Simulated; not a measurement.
# Lattice vibrations of SnTeSe at Γ

These are results of DFT PBE, scalar-relativistic, plane waves, PAW, not measurements. Settings: 420 eV plane-wave cutoff, Γ-centred 10×10×4 mesh, Fermi-Dirac smearing of 0.15 eV. No spin polarisation. Phonons by linear response, acoustic sum rule imposed.

The cell, relaxed at this level:
```
CELL_PARAMETERS angstrom
4.22434 0.00000 0.23427
0.00000 4.23082 0.00000
-0.58825 0.00000 10.40913
ATOMIC_POSITIONS crystal
Sn 0.50026 0.00000 0.63912
Sn 0.99986 0.50000 0.36088
Te 0.99988 0.50000 0.03301
Te 0.49969 0.00000 0.96699
Se 0.49973 0.00000 0.36481
Se 0.00057 0.50000 0.63519
```

It was reached by relaxing an invented guess, and it needn't be the stable form of this composition. In a metal, frequencies depend on the k mesh and the smearing, soft modes most. Spin–orbit coupling is left out, which matters for heavy elements. A semilocal functional can close a gap that the real compound has.

Q: Is this structure stable against zone-centre distortions?

A: Yes, at Γ: no optical mode is imaginary. Strains and other wave vectors aren't tested by this run.

Q: List the optical modes at Γ (i marks imaginary ones).

A:
```tsv
frequency (cm⁻¹)	degeneracy
9	1
9	1
41	1
41	1
42	1
42	1
53	1
68	1
70	1
70	1
92	1
103	1
103	1
116	1
116	1
```

Time and hardware: the PBE phonon run behind this needed 10 min of wall time on 4 threads of AMD EPYC 7R43 (Zen 3), with a peak memory of 4.2 GiB. Launch command: `dft run input.yaml --threads 4 --pin off --max-ram 8192MiB --backend cpu --events-out ev --progress --plain --runs-dir out`. The host was shared with other jobs. The program was a development build.
